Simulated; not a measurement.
Single point with PBE, with U_eff = 3.0 eV on V d (all-electron-ortho-atomic projectors), collinear spin. Cutoff 420 eV, PAW datasets, 5×5×5 Γ-centred k mesh, fermi-dirac filling (width 0.1 eV).

Computed maps in the lattice plane spanned by b (left to right, 3.83 Å, 12 points from zero) and c (bottom to top, 3.83 Å, 12 points from zero), 90° apart, at height 0.000 along a. The fields are smooth PAW ones with compensation charges, not the true ones near nuclei.

Valence density. Digits on a logarithmic scale: 0 up to 0.03 e/Å³, each further digit a factor of 1.6, 9 from 1.3 e/Å³ up:
```
999689998699
996568986579
765345554456
986422222468
998520002589
999520002599
998520002589
986422222468
765445554356
997568986569
999689998699
999799999799
```

Spin density. Ten even steps from '0' (-0.07 e/Å³) to '9' (2.70 e/Å³):
```
541000000014
010000000001
000000000000
000000000000
000000000000
000000000000
000000000000
000000000000
000000000000
010000000001
541000000014
950000000005
```

Question: The cell is VF₃. Which atoms lie within 0.2 Å of this plane, and where (fractions of b and c)?

Answer: V at (0.00, 0.00), F at (0.50, 0.00), F at (0.00, 0.50). The whole cell:
```xyz
4
Lattice="3.8341 0.0000 0.0000 0.0000 3.8341 0.0000 0.0000 0.0000 3.8341" Properties=species:S:1:pos:R:3 pbc="T T T"
V     0.0000    0.0000    0.0000
F     1.9170    0.0000    0.0000
F     0.0000    1.9170    0.0000
F     0.0000    0.0000    1.9170
```

Magnetic state (reached from a saved solution, and it need not be the lowest): V1 up.

Origin: a known structure type with other elements, at an estimated volume, so it need not be a known compound.

Time and hardware: the run behind this (4 atoms in its input) took 47 s of wall time on one thread (processor not recorded). The program was a development build.
